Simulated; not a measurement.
## What settings do to one calculation: Fe started on a Si site in 4H-SiC, 32 atoms, charge 0

unnamed code (PAW, plane waves), atoms fixed. The base input:

```yaml
crystal:
  lattice:
    - [6.156136, 0.000000, 0.000000]
    - [0.000000, 5.331370, 0.000000]
    - [0.000000, 0.000000, 10.075947]
  atoms:
    - { symbol: Si, position: [0.990018, 0.997290, 0.494598] }
    - { symbol: Si, position: [0.487097, 0.975464, 0.510612] }
    - { symbol: Si, position: [0.751723, 0.496746, 0.514314] }
    - { symbol: Si, position: [0.990680, 0.342766, 0.253774] }
    - { symbol: Si, position: [0.489264, 0.328876, 0.249456] }
    - { symbol: Si, position: [0.248835, 0.835476, 0.239355] }
    - { symbol: Si, position: [0.741308, 0.810152, 0.258102] }
    - { symbol: Si, position: [0.263726, 0.164359, 0.752880] }
    - { symbol: Si, position: [0.996202, 0.660171, 0.762959] }
    - { symbol: Si, position: [0.738549, 0.167046, 0.761442] }
    - { symbol: Si, position: [0.520703, 0.665220, 0.736315] }
    - { symbol: Si, position: [0.993122, 0.970710, 0.993059] }
    - { symbol: Si, position: [0.481314, 0.995897, 0.982600] }
    - { symbol: Si, position: [0.251856, 0.518310, 0.996960] }
    - { symbol: Si, position: [0.755098, 0.516209, 0.001254] }
    - { symbol: Fe, position: [0.270353, 0.486407, 0.482242] }
    - { symbol: C, position: [0.999359, 0.980394, 0.191122] }
    - { symbol: C, position: [0.497136, 0.009594, 0.182588] }
    - { symbol: C, position: [0.257552, 0.483561, 0.188382] }
    - { symbol: C, position: [0.770266, 0.495691, 0.203721] }
    - { symbol: C, position: [0.013328, 0.008873, 0.703810] }
    - { symbol: C, position: [0.508706, 0.006820, 0.707314] }
    - { symbol: C, position: [0.267641, 0.485752, 0.684227] }
    - { symbol: C, position: [0.766569, 0.495090, 0.674266] }
    - { symbol: C, position: [0.954360, 0.339228, 0.436233] }
    - { symbol: C, position: [0.478213, 0.372029, 0.431290] }
    - { symbol: C, position: [0.250008, 0.839581, 0.431252] }
    - { symbol: C, position: [0.750359, 0.826911, 0.437801] }
    - { symbol: C, position: [0.233668, 0.173038, 0.945570] }
    - { symbol: C, position: [0.006886, 0.671744, 0.958711] }
    - { symbol: C, position: [0.750750, 0.154969, 0.925369] }
    - { symbol: C, position: [0.483100, 0.679320, 0.941934] }
kpoints:
  mp_grid: { grid: [2, 2, 2], shift: [0.5, 0.5, 0.5] }
hamiltonian:
  xc: pbesol
scf:
  occupations: { method: fermi_dirac, width: 0.01 }
output:
  forces: true
  eigenvalues: true
  stress: true
  populations: true
```

Command:

```sh
dft run in.yaml --threads 8 --pin off --max-ram 13300MiB --runs-dir r --events-out ev --progress --plain
```

It converged in 8 iterations and 2.7 s of wall time on a shared host; largest force component 9.05 eV/Å, pressure 8.99 GPa. The cutoff was the default, 420 eV. The base isn't a converged reference: it has few k points, and its atoms are unrelaxed, some of them close together. Each run below changes the keys shown and caps the iterations.

```
run                                                                            changed     ending  iterations  free energy less the base (meV per atom)  rms change of forces (eV/Å)  change of pressure (GPa)  wall time (s, shared host)
  1                                                  dr2_threshold 0.001, max_iter 100  converged           6                                       0.0                        0.000                      0.00                     1.9 CPU
  2                        dispersion d4, ecutwfc 240 eV, ecutrho_ratio 6, max_iter 80  converged           8                                other zero                        0.455                      0.66                     1.6 CPU
  3                                  mixing algorithm msr1, dispersion d4, max_iter 80  converged          11                                other zero                        0.065                     -1.81                     2.5 CPU
  4                                 initial_magnetization 4, width 2.0 eV, max_iter 14  converged          14                                   -1519.5                        1.588                     23.69                      16 CPU
  5                                  dr2_threshold 0.001, n_extra_bands 4, max_iter 50  converged           6                                       0.0                        0.000                      0.00                     1.5 CPU
  6                                                       ecutrho_ratio 3, max_iter 80  converged           8                                       0.0                        0.000                      0.00                     1.6 CPU
  7                                                               xc pbe0, max_iter 90  converged          31                                other zero                        0.335                     -1.16                      64 CPU
  8                                           dispersion rvv10, xc r2scan, max_iter 80  converged          10                                other zero                        0.251                     -0.23                      21 CPU
  9                                                       max_iter 70, total_charge -2  converged          11                                other zero                        0.635                     -4.05                       8 CPU
 10  accuracy low (cutoff and grids as in the base), dr2_threshold 0.0001, max_iter 90  converged           6                                       0.0                        0.000                      0.00                     2.1 CPU
```

«Other zero»: another functional, charge or dispersion term moves the zero of energy, so the difference says nothing of accuracy.

Runs with exact exchange count the iterations of all their loops.

Which changes leave the result alone, and which of the same physical model moves the forces most?

The forces move by under 0.002 eV/Å in runs 1, 5, 6, 10. Run 4 (initial_magnetization 4, width 2.0 eV, max_iter 14) moves them most among the runs with the same functional, charge and dispersion term, by 1.588 eV/Å.

Hardware used for the timed runs behind this: 8 threads of Intel Xeon 6975P-C. The machines were shared with other jobs. The program was a development build.
